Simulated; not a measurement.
# GeCl2: the cell at several levels of theory, part 2 of 3

The system is a free-standing 2H monolayer of GeCl2, a generated structure that needn't be the ground state.

Plane waves. Earlier steps stand in the parts before.

### 3 Relaxing with r2SCAN

The cell of step 2 is the starting point.

Contents of input.yaml:

```yaml
crystal:
  lattice:
    - [3.7888979486, 0.0, 0.0]
    - [-1.8944489743, 3.2812818758, 0.0]
    - [0.0, 0.0, 29.4163443976]
  atoms:
    - { symbol: Ge, position: [0.3333333333, 0.6666666667, 0.3059523603] }
    - { symbol: Cl, position: [0.6666666667, 0.3333333333, 0.3616522898] }
    - { symbol: Cl, position: [0.6666666667, 0.3333333333, 0.2502524308] }
  periodic: [true, true, false]
kpoints:
  mp_grid: { grid: [12, 12, 1] }
hamiltonian:
  xc: r2scan
scf:
  occupations: { method: fermi_dirac, width: 0.02 }
relax:
  f_tol: 0.005
  cell: {}
```

Output, cut to the lines that bear on the results:

```text
[...]
Pseudopotentials: kind: paw
Pseudopotential: Ge, paw, valence charge 14, recommended cutoff 500 eV (meta_gga), Ge.paw
Pseudopotential: Cl, paw, valence charge 7, recommended cutoff 500 eV (meta_gga), Cl.paw
Functional definition: r2SCAN
[...]
Crystal: 3 atoms, lattice volume = 365.717 Å³
Basis set: ecut = 500 eV, 9155 PW (Γ), exchange–correlation on 120×120×864 points (64 copies of the dense FFT grid, shifted against one another)
[...]
  cell:  # Å, volume = 356.6058 Å³
    - [3.7414031340277103, -3.826510813613362e-35, -3.989204586725948e-82]
    - [-1.8707015670138551, 3.240150159866712, 7.854642914204351e-83]
    - [-3.0971490282442235e-81, -1.0839794091298442e-81, 29.4163443976]
  atoms:
    - { symbol: Ge, position: [0.3333333333333333, 0.6666666666666666, 0.30595236030000006] }
    - { symbol: Cl, position: [0.6666666666666666, 0.3333333333333333, 0.36176859503816056] }
    - { symbol: Cl, position: [0.6666666666666666, 0.3333333333333333, 0.2501361255618395] }
```

Run time: 9.9 s. Hardware: 1 × NVIDIA H100 80GB HBM3 with 2 threads of AMD EPYC 7R13 (Zen 3), shared host; peak host memory 1.2 GiB.

The steps:

```
step  energy change (meV/atom)  largest force (eV/Å)  area (Å²/atom)
   1                       0.0                0.0807           4.144
   2                      -1.5                0.0503           4.096
   3                      -2.1                0.0015           4.041
   4                      -2.0                0.0015           4.041
```

The table lists every geometry solved, with passes on a fresh basis, whose energies don't compare exactly with the rows above.

|  | before | after | change |
| --- | --- | --- | --- |
| a (Å) | 3.789 | 3.741 | -1.25 % |
| area (Å²/atom) | 4.144 | 4.041 | -2.49 % |
| shortest distance (Å) | 2.733 | 2.713 | -0.73 % |
| thickness (Å) | 3.277 | 3.284 | +0.007 Å |

### 4 PBEsol: cell and atoms

The cell of step 2 is the starting point.

input.yaml: that of step 3 with these lines changed.

```diff
@@ -13,3 +13,3 @@
 hamiltonian:
-  xc: r2scan
+  xc: pbesol
 scf:
```

Output, cut to the lines that bear on the results:

```text
[...]
[... 3 set-up lines as earlier in the session ...]
Functional definition: PBEsol
[...]
Crystal: 3 atoms, lattice volume = 365.717 Å³
Basis set: ecut = 420 eV, 7167 PW (Γ), exchange–correlation on 54×54×400 points (8 copies of the dense FFT grid, shifted against one another)
[...]
  cell:  # Å, volume = 349.5806 Å³
    - [3.7043671113278824, 0.0, 8.641970208289884e-83]
    - [-1.8521835556639412, 3.208076023353524, -1.053269406623863e-81]
    - [6.709475297853228e-82, -9.055076910056535e-81, 29.4163443976]
  atoms:
    - { symbol: Ge, position: [0.33333333333333326, 0.6666666666666665, 0.3059523603] }
    - { symbol: Cl, position: [0.6666666666666665, 0.33333333333333326, 0.3613933108368581] }
    - { symbol: Cl, position: [0.6666666666666665, 0.33333333333333326, 0.25051140976314185] }
```

It took 22 s on 1 × NVIDIA H100 80GB HBM3 with 2 threads of AMD EPYC 7R13 (Zen 3), shared host; peak host memory 1.1 GiB.

Ionic steps:

```
step  energy change (meV/atom)  largest force (eV/Å)  area (Å²/atom)
   1                       0.0                0.2406           4.144
   2                      -5.0                0.1850           4.068
   3                      -8.0                0.0287           4.013
   4                      -8.6                0.0018           3.961
   5                      -8.6                0.0017           3.961
```

The table lists every geometry solved, with passes on a fresh basis, whose energies don't compare exactly with the rows above.

```
                       before  after    change
                a (Å)   3.789  3.704   -2.23 %
       area (Å²/atom)   4.144  3.961   -4.41 %
shortest distance (Å)   2.733  2.690   -1.59 %
        thickness (Å)   3.277  3.262  -0.015 Å
```

### 5 Relaxing with LDA

The cell of step 2 is the starting point.

input.yaml: that of step 4 with these lines changed.

```diff
@@ -13,3 +13,3 @@
 hamiltonian:
-  xc: pbesol
+  xc: lda
 scf:
```

Output:

```text
[... 4 set-up lines as earlier in the session ...]
Functional definition: SPW92
  exchange = slater_x
  correlation = pw_c
Crystal: 3 atoms, lattice volume = 365.717 Å³
Basis set: ecut = 420 eV, 7167 PW (Γ)
Bands: 18, of which v1, the nominal top of the filled ones, is band 14 counted from 1 (13 counted from 0)
[... 1 set-up line as earlier in the session ...]
Space group: P-6m2 (ITA 187), of the structure as read, at distance tolerance 7.2e-5 Å
k-points: 19 of 144 (time reversal used)
[... 3 set-up lines as earlier in the session ...]
PAW frozen core: Ge, regenerated for the run's functional, and the local potential with it (the file was generated under x = pbe(κ = 0.804, μ = 0.2195149727645171), c = pbe(β = 0.06672455060314922))
PAW frozen core: Cl, regenerated for the run's functional, and the local potential with it (the file was generated under x = pbe(κ = 0.804, μ = 0.2195149727645171), c = pbe(β = 0.06672455060314922))
[... 4 set-up lines as earlier in the session ...]
Functional: x = slater, c = lda
SCF iter   1: F=—  HF=-6305.561575 eV  |F-HF|=—  |Δ(HF+E_count)|=         —  Δρ=3.12e-3  dr2=5.12e-2  ethr=1.77e-3  ⟨swp⟩=14.2  Hψ=2858  notcnv=0
preconditioner: auto → none  [insulator: Δε(μ)=2.789 eV  Ē_g=10.001 eV  σ=0.020 eV  W_gap=1.00  n_scr=16 (ndim 8)  ℏωp=8.2 eV  f_vac=0.771  D(μ)=0.00/eV (n_scr^D=0)  ε∞_Penn≈1.7]
SCF iter   2: F=—  HF=-6305.553592 eV  |F-HF|=—  |Δ(HF+E_count)|=   7.98e-3  Δρ=1.69e-3  dr2=2.01e-2  ethr=1.83e-4  ⟨swp⟩=4.6  Hψ=907  notcnv=0
SCF iter   3: F=—  HF=-6305.548729 eV  |F-HF|=—  |Δ(HF+E_count)|=   4.86e-3  Δρ=8.42e-4  dr2=1.67e-3  ethr=7.17e-5  ⟨swp⟩=3.3  Hψ=616  notcnv=0
SCF iter   4: F=—  HF=-6305.548624 eV  |F-HF|=—  |Δ(HF+E_count)|=   1.04e-4  Δρ=2.02e-4  dr2=1.43e-4  ethr=5.96e-6  ⟨swp⟩=3.7  Hψ=738  notcnv=0
SCF iter   5: F=—  HF=-6305.548649 eV  |F-HF|=—  |Δ(HF+E_count)|=   2.43e-5  Δρ=3.92e-5  dr2=3.85e-6  ethr=5.09e-7  ⟨swp⟩=3.4  Hψ=756  notcnv=0
SCF iter   6: F=—  HF=-6305.548611 eV  |F-HF|=—  |Δ(HF+E_count)|=   3.74e-5  Δρ=1.05e-5  dr2=2.47e-7  ethr=1.37e-8  ⟨swp⟩=2.3  Hψ=534  notcnv=0
SCF iter   7: F=-6305.548611 eV  HF=-6305.548611 eV  |F-HF|=3.68e-9  |Δ(HF+E_count)|=   2.96e-7  Δρ=1.48e-6  dr2=3.26e-9  ethr=3.57e-10  ⟨swp⟩=6.0  Hψ=1479  notcnv=0
SCF 1 converged in 7 iterations: F = -6305.548611 eV  dr2 = 3.26e-9
relax step   1: F+E_penalty+E_count = -6305.54861146 eV  Δ(F+E_penalty+E_count) = +0.000e0 eV  max|allowed force component| = 4.112e-1 eV/Å  Δτ_max = 0.0000 Å  P = -2.236 N/m  Ω = 365.717 Å³  fix = [c, alpha, beta]  reactions: c -0.000 N/m  (7 SCF iters, dr2 threshold 1.00e-7 eV, accepted)
Crystal: 3 atoms, lattice volume = 354.374 Å³
Basis set: ecut = 420 eV, 6927 PW (Γ)
[... 2 set-up lines as earlier in the session ...]
iter 1 solved again at ethr=1.20e-4 eV; its pass at ethr=3.10e-3 eV (dr2=3.37e-2 eV) is discarded
SCF iter   1: F=—  HF=-6305.600519 eV  |F-HF|=—  |Δ(HF+E_count)|=         —  Δρ=1.99e-3  dr2=3.41e-2  ethr=1.20e-4  ⟨swp⟩=2.6  Hψ=2780  notcnv=0
preconditioner: auto → none  [insulator: Δε(μ)=2.826 eV  Ē_g=10.415 eV  σ=0.020 eV  W_gap=1.00  n_scr=16 (ndim 8)  ℏωp=8.4 eV  f_vac=0.774  D(μ)=0.00/eV (n_scr^D=0)  ε∞_Penn≈1.6]
SCF iter   2: F=—  HF=-6305.595184 eV  |F-HF|=—  |Δ(HF+E_count)|=   5.34e-3  Δρ=1.25e-3  dr2=1.57e-2  ethr=1.20e-4  ⟨swp⟩=3.7  Hψ=644  notcnv=0
SCF iter   3: F=—  HF=-6305.591129 eV  |F-HF|=—  |Δ(HF+E_count)|=   4.05e-3  Δρ=4.93e-4  dr2=5.01e-4  ethr=5.60e-5  ⟨swp⟩=3.2  Hψ=695  notcnv=0
SCF iter   4: F=—  HF=-6305.591007 eV  |F-HF|=—  |Δ(HF+E_count)|=   1.22e-4  Δρ=8.75e-5  dr2=1.43e-5  ethr=1.79e-6  ⟨swp⟩=2.6  Hψ=578  notcnv=0
SCF iter   5: F=—  HF=-6305.590982 eV  |F-HF|=—  |Δ(HF+E_count)|=   2.55e-5  Δρ=2.93e-5  dr2=1.37e-6  ethr=5.10e-8  ⟨swp⟩=3.1  Hψ=626  notcnv=0
SCF iter   6: F=-6305.590981 eV  HF=-6305.590982 eV  |F-HF|=2.36e-7  |Δ(HF+E_count)|=   1.07e-8  Δρ=7.29e-6  dr2=1.49e-7  ethr=1.07e-9  ⟨swp⟩=6.7  Hψ=1583  notcnv=0
SCF 2 converged in 6 iterations: F = -6305.590981 eV  dr2 = 1.49e-7
relax step   2: F+E_penalty+E_count = -6305.59098130 eV  Δ(F+E_penalty+E_count) = -4.237e-2 eV  max|allowed force component| = 3.411e-1 eV/Å  Δτ_max = 0.0869 Å  P = -0.419 N/m  Ω = 354.374 Å³  energy of the carried Pulay correction = +1.386e-4 eV  fix = [c, alpha, beta]  reactions: c -0.000 N/m  (6 SCF iters, dr2 threshold 3.00e-7 eV, accepted)
Crystal: 3 atoms, lattice volume = 346.967 Å³
Basis set: ecut = 420 eV, 6807 PW (Γ)
iter 1 solved again at ethr=1.43e-5 eV; its pass at ethr=3.10e-3 eV (dr2=4.01e-3 eV) is discarded
SCF iter   1: F=—  HF=-6305.619386 eV  |F-HF|=—  |Δ(HF+E_count)|=         —  Δρ=1.00e-3  dr2=4.14e-3  ethr=1.43e-5  ⟨swp⟩=3.4  Hψ=2815  notcnv=0
preconditioner: auto → none  [insulator: Δε(μ)=2.758 eV  Ē_g=10.427 eV  σ=0.020 eV  W_gap=1.00  n_scr=16 (ndim 8)  ℏωp=8.5 eV  f_vac=0.770  D(μ)=0.00/eV (n_scr^D=0)  ε∞_Penn≈1.7]
SCF iter   2: F=—  HF=-6305.618466 eV  |F-HF|=—  |Δ(HF+E_count)|=   9.21e-4  Δρ=5.15e-4  dr2=1.67e-3  ethr=1.43e-5  ⟨swp⟩=2.6  Hψ=549  notcnv=0
SCF iter   3: F=—  HF=-6305.618040 eV  |F-HF|=—  |Δ(HF+E_count)|=   4.26e-4  Δρ=2.67e-4  dr2=1.73e-4  ethr=5.96e-6  ⟨swp⟩=2.4  Hψ=547  notcnv=0
SCF iter   4: F=—  HF=-6305.617996 eV  |F-HF|=—  |Δ(HF+E_count)|=   4.39e-5  Δρ=7.03e-5  dr2=1.11e-5  ethr=6.19e-7  ⟨swp⟩=2.1  Hψ=490  notcnv=0
SCF iter   5: F=—  HF=-6305.617996 eV  |F-HF|=—  |Δ(HF+E_count)|=   2.92e-8  Δρ=1.73e-5  dr2=4.95e-7  ethr=3.95e-8  ⟨swp⟩=2.5  Hψ=647  notcnv=0
SCF iter   6: F=-6305.617996 eV  HF=-6305.617996 eV  |F-HF|=1.98e-7  |Δ(HF+E_count)|=   2.49e-7  Δρ=6.82e-6  dr2=2.16e-7  ethr=1.07e-9  ⟨swp⟩=6.0  Hψ=1448  notcnv=0
SCF 3 converged in 6 iterations: F = -6305.617996 eV  dr2 = 2.16e-7
relax step   3: F+E_penalty+E_count = -6305.61799557 eV  Δ(F+E_penalty+E_count) = -2.701e-2 eV  max|allowed force component| = 4.566e-2 eV/Å  Δτ_max = 0.0522 Å  P = -0.476 N/m  Ω = 346.967 Å³  energy of the carried Pulay correction = +2.314e-4 eV  fix = [c, alpha, beta]  reactions: c -0.000 N/m  (6 SCF iters, dr2 threshold 3.00e-7 eV, accepted)
Crystal: 3 atoms, lattice volume = 338.907 Å³
Basis set: ecut = 420 eV, 6519 PW (Γ)
iter 1 solved again at ethr=1.99e-6 eV; its pass at ethr=3.10e-3 eV (dr2=5.57e-4 eV) is discarded
SCF iter   1: F=—  HF=-6305.624014 eV  |F-HF|=—  |Δ(HF+E_count)|=         —  Δρ=4.95e-4  dr2=6.43e-4  ethr=1.99e-6  ⟨swp⟩=3.5  Hψ=3093  notcnv=0
preconditioner: auto → none  [insulator: Δε(μ)=2.627 eV  Ē_g=10.464 eV  σ=0.020 eV  W_gap=1.00  n_scr=16 (ndim 8)  ℏωp=8.6 eV  f_vac=0.768  D(μ)=0.00/eV (n_scr^D=0)  ε∞_Penn≈1.7]
SCF iter   2: F=—  HF=-6305.623783 eV  |F-HF|=—  |Δ(HF+E_count)|=   2.32e-4  Δρ=1.99e-4  dr2=8.55e-5  ethr=1.99e-6  ⟨swp⟩=2.9  Hψ=508  notcnv=0
SCF iter   3: F=—  HF=-6305.623742 eV  |F-HF|=—  |Δ(HF+E_count)|=   4.09e-5  Δρ=6.76e-5  dr2=4.34e-5  ethr=3.06e-7  ⟨swp⟩=3.0  Hψ=582  notcnv=0
SCF iter   4: F=—  HF=-6305.623731 eV  |F-HF|=—  |Δ(HF+E_count)|=   1.04e-5  Δρ=2.41e-5  dr2=8.48e-7  ethr=1.55e-7  ⟨swp⟩=2.2  Hψ=466  notcnv=0
SCF iter   5: F=-6305.623731 eV  HF=-6305.623731 eV  |F-HF|=3.49e-8  |Δ(HF+E_count)|=   1.17e-7  Δρ=7.94e-6  dr2=1.10e-7  ethr=1.07e-9  ⟨swp⟩=6.3  Hψ=1530  notcnv=0
SCF 4 converged in 5 iterations: F = -6305.623731 eV  dr2 = 1.10e-7
relax step   4: F+E_penalty+E_count = -6305.62373131 eV  Δ(F+E_penalty+E_count) = -5.736e-3 eV  max|allowed force component| = 4.185e-4 eV/Å  Δτ_max = 0.0222 Å  P = -0.065 N/m  Ω = 338.907 Å³  energy of the carried Pulay correction = +3.347e-4 eV  fix = [c, alpha, beta]  reactions: c -0.000 N/m  (5 SCF iters, dr2 threshold 3.00e-7 eV, accepted)
Crystal: 3 atoms, lattice volume = 337.896 Å³
iter 1 solved again at ethr=2.28e-8 eV; its pass at ethr=3.10e-3 eV (dr2=6.39e-6 eV) is discarded
SCF iter   1: F=—  HF=-6305.623863 eV  |F-HF|=—  |Δ(HF+E_count)|=         —  Δρ=5.47e-5  dr2=8.35e-6  ethr=2.28e-8  ⟨swp⟩=4.4  Hψ=2929  notcnv=0
preconditioner: auto → none  [insulator: Δε(μ)=2.603 eV  Ē_g=10.469 eV  σ=0.020 eV  W_gap=1.00  n_scr=16 (ndim 8)  ℏωp=8.6 eV  f_vac=0.768  D(μ)=0.00/eV (n_scr^D=0)  ε∞_Penn≈1.7]
SCF iter   2: F=—  HF=-6305.623859 eV  |F-HF|=—  |Δ(HF+E_count)|=   3.93e-6  Δρ=2.37e-5  dr2=1.59e-6  ethr=2.28e-8  ⟨swp⟩=2.6  Hψ=526  notcnv=0
SCF iter   3: F=—  HF=-6305.623814 eV  |F-HF|=—  |Δ(HF+E_count)|=   4.50e-5  Δρ=1.30e-5  dr2=1.73e-6  ethr=5.68e-9  ⟨swp⟩=2.9  Hψ=613  notcnv=0
SCF iter   4: F=—  HF=-6305.623814 eV  |F-HF|=—  |Δ(HF+E_count)|=   4.17e-7  Δρ=3.22e-6  dr2=1.54e-8  ethr=5.68e-9  ⟨swp⟩=2.2  Hψ=466  notcnv=0
SCF iter   5: F=-6305.623814 eV  HF=-6305.623814 eV  |F-HF|=1.08e-9  |Δ(HF+E_count)|=   1.07e-9  Δρ=6.92e-7  dr2=1.18e-9  ethr=2.12e-11  ⟨swp⟩=6.4  Hψ=1548  notcnv=0
SCF 5 converged in 5 iterations: F = -6305.623814 eV  dr2 = 1.18e-9
relax step   5: F+E_penalty+E_count = -6305.62381363 eV  Δ(F+E_penalty+E_count) = -8.232e-5 eV  max|allowed force component| = 8.814e-5 eV/Å  Δτ_max = 0.0020 Å  P = -0.001 N/m  Ω = 337.896 Å³  energy of the carried Pulay correction = +3.478e-4 eV  fix = [c, alpha, beta]  reactions: c -0.000 N/m  (5 SCF iters, dr2 threshold 5.93e-9 eV, accepted)
Initial wavefunctions: pseudopotential atomic-orbital guess (no wavefunctions were taken with the density)
iter 1 solved again at ethr=3.53e-6 eV; its pass at ethr=3.10e-3 eV (dr2=9.88e-4 eV) is discarded
SCF iter   1: F=—  HF=-6305.623439 eV  |F-HF|=—  |Δ(HF+E_count)|=         —  Δρ=2.04e-5  dr2=2.57e-7  ethr=3.53e-6  ⟨swp⟩=4.2  Hψ=4190  notcnv=0
eigensolver tolerance schedule: the retry pair's looser diagonalisation over-reported the residual by 3841.57 of it (diagonalisation noise at an unbounded share of the residual, at the tolerance the schedule requests for it); recorded, not acted on — ethr = c·dr2/N_el stays at c = 1.0e-1
SCF iter   2: F=—  HF=-6305.623398 eV  |F-HF|=—  |Δ(HF+E_count)|=   4.18e-5  Δρ=1.38e-5  dr2=2.21e-7  ethr=9.18e-10  ⟨swp⟩=4.4  Hψ=1080  notcnv=0
SCF iter   3: F=—  HF=-6305.623398 eV  |F-HF|=—  |Δ(HF+E_count)|=   2.44e-8  Δρ=3.79e-6  dr2=7.98e-8  ethr=7.90e-10  ⟨swp⟩=2.2  Hψ=530  notcnv=0
SCF iter   4: F=—  HF=-6305.623398 eV  |F-HF|=—  |Δ(HF+E_count)|=   1.38e-8  Δρ=1.69e-6  dr2=2.97e-8  ethr=2.85e-10  ⟨swp⟩=3.1  Hψ=614  notcnv=0
SCF iter   5: F=—  HF=-6305.623398 eV  |F-HF|=—  |Δ(HF+E_count)|=   7.35e-9  Δρ=3.78e-7  dr2=2.47e-10  ethr=1.06e-10  ⟨swp⟩=2.3  Hψ=573  notcnv=0
SCF iter   6: F=—  HF=-6305.623398 eV  |F-HF|=—  |Δ(HF+E_count)|=  4.82e-11  Δρ=1.22e-7  dr2=2.06e-11  ethr=1.00e-12  ⟨swp⟩=2.5  Hψ=666  notcnv=0
SCF iter   7: F=-6305.623398 eV  HF=-6305.623398 eV  |F-HF|=1.82e-11  |Δ(HF+E_count)|=  3.64e-12  Δρ=2.28e-8  dr2=2.08e-12  ethr=1.00e-12  ⟨swp⟩=9.5  Hψ=2186  notcnv=0
SCF 6 converged in 7 iterations: F = -6305.623398 eV  dr2 = 2.08e-12
relax step   6: F+E_penalty+E_count = -6305.62339751 eV  Δ(F+E_penalty+E_count) = +4.161e-4 eV  max|allowed force component| = 6.211e-5 eV/Å  Δτ_max = 0.0000 Å  P = +0.002 N/m  Ω = 337.896 Å³  fix = [c, alpha, beta]  reactions: c +0.000 N/m  stress off target by 2.05e-3 N/m on what of the cell is left free  SCF on the basis re-selected at this cell (its energy is not comparable with the rows above)  (7 SCF iters)
basis re-selected at this cell: Δ(F+E_penalty+E_count) = +4.161e-4 eV, ΔP = +0.003 N/m vs the last step (what re-selecting the basis moved, of the pressure what is left beyond the Pulay correction that the steps carried, after the strain that the cell walked since its last selection, with what the two solves' SCF thresholds leave and, on support functions, any second-order correction that the steps lacked; it is no measure of the basis error at this ecutwfc). The dense FFT grid was sized anew with the basis: this SCF ran on 25×25×200 points, the steps before it on 27×27×200, so part of this shift can come from that change (see relax.cell in the input reference). This SCF's stress stands 2.05e-3 N/m from its target on what of the cell is left free (relax.cell.stress_2d_tol is 5.00e-2 N/m) and its largest allowed force component is 6.21e-5 eV/Å (relax.f_tol is 5.00e-3 eV/Å): within both
SCF converged after 7 iterations
Free energy (F): -6305.623398 eV
Harris-Foulkes:  -6305.623398 eV  (|F-HF|=1.82e-11)
Internal energy: -6305.623398 eV  (E = F + TS)
E sigma→0 (E₀):  -6305.623398 eV
Fermi energy:    -5.906250 eV
--- Per-component energies (eV) ---
  E_band       = -539.665765
  E_kinetic    = 430.259739
  E_local      = -39460.119920  (includes V_loc(G=0)·N_el)
  E_nonlocal   = 474.978564
  E_hartree    = 19309.517657
  E_xc         = -285.823574
  E_vxc        = -306.136536  (∫ρ·V_xc dr)
  E_paw        = -3183.159203  (= ΣΔE_a)
  E_vpaw       = -297.683348  (= ΣTr[D̂ρ^β])
  E_aug_tail   = 0.000525  (compensation charges beyond the density's cutoff)
  E_ewald      = 16406.433505
  E_core_change = 2.289310  (= ΣΔE_core)
  E_smearing   = -0.000000  (= −TS)
  E_closure    = 0.000000  (closes the sum)
  Σ components = -6305.623398   (vs F -6305.623398, Δ=0.00e0)
--- Forces (eV/Å), atoms counted from 1 ---
  atom   1  Ge    -0.00000000    -0.00000000     0.00000000
  atom   2  Cl     0.00000000     0.00000000    -0.00006211
  atom   3  Cl    -0.00000000     0.00000000     0.00006211
  max |Σ_I F_I| component: 2.59e-16 eV/Å
--- 2D stress c σ (N/m, compression-positive) ---
        0.002054      -0.000000       0.000000
       -0.000000       0.002054       0.000000
        0.000000       0.000000       0.000000
  P = ½ c Tr σ = 0.0021 N/m
--- Band table (eV; the first three rows and the last of 19) ---
  k-point 0: bands = ["-31.2476", "-31.2476", "-31.2204", "-31.2200", "-31.2200", "-22.1575", "-21.4038", "-14.3510", "-9.3608", "-8.9333", "-8.9333", "-8.4002", "-8.4002", "-7.8438", "-3.8343", "-2.8705", "-2.8705", "-0.4837"]
  k-point 1: bands = ["-31.2479", "-31.2467", "-31.2208", "-31.2202", "-31.2199", "-22.1132", "-21.3734", "-14.3445", "-9.3577", "-9.3557", "-9.0059", "-8.6281", "-8.4356", "-7.5604", "-3.5852", "-3.1338", "-2.8186", "-0.3738"]
  k-point 2: bands = ["-31.2485", "-31.2441", "-31.2229", "-31.2206", "-31.2184", "-21.9875", "-21.2886", "-14.3411", "-10.0572", "-9.5192", "-9.1927", "-8.9639", "-8.5297", "-7.2906", "-3.6315", "-3.0753", "-2.7089", "-0.1456"]
  k-point 18: bands = ["-31.2439", "-31.2392", "-31.2299", "-31.2251", "-31.2119", "-21.2774", "-20.8428", "-14.5688", "-11.3904", "-10.8565", "-10.8193", "-9.9212", "-8.5409", "-7.4690", "-4.6175", "-2.1238", "-1.9829", "2.0168"]
--- Relaxed structure (5 steps of the walk, 5 accepted, 1 SCFs on fresh bases) ---
  F+E_penalty+E_count = -6305.62339751 eV   max|allowed force component| = 6.211e-5 eV/Å   (the final SCF, on the basis selected at the relaxed cell)
  cell:  # Å, volume = 337.8959 Å³
    - [3.641931736109297, 2.176859485077824e-33, -5.596134157505343e-82]
    - [-1.8209658680546486, 3.1540054023194157, -5.0653501177416436e-82]
    - [-4.3447411861287585e-81, -7.049470211591642e-81, 29.4163443976]
  atoms:
    - { symbol: Ge, position: [0.3333333333333332, 0.6666666666666664, 0.3059523603] }
    - { symbol: Cl, position: [0.6666666666666666, 0.3333333333333332, 0.36129663012393565] }
    - { symbol: Cl, position: [0.6666666666666666, 0.3333333333333332, 0.2506080904760643] }
```

Run time: 29 s. Hardware: 1 × NVIDIA H100 80GB HBM3 with 2 threads of AMD EPYC 7R13 (Zen 3), shared host; peak host memory 1 GiB.

The path of the relaxation:

```
step  energy change (meV/atom)  largest force (eV/Å)  area (Å²/atom)
   1                       0.0                0.4112           4.144
   2                     -14.1                0.3411           4.016
   3                     -23.1                0.0457           3.932
   4                     -25.0                0.0004           3.840
   5                     -25.1                0.0001           3.829
   6                     -24.9                0.0001           3.829
```

The table lists every geometry solved, with passes on a fresh basis, whose energies don't compare exactly with the rows above.

```
                       before  after    change
                a (Å)   3.789  3.642   -3.88 %
       area (Å²/atom)   4.144  3.829   -7.61 %
shortest distance (Å)   2.733  2.659   -2.70 %
        thickness (Å)   3.277  3.256  -0.021 Å
```

(Part 2 of 3 ends here.)
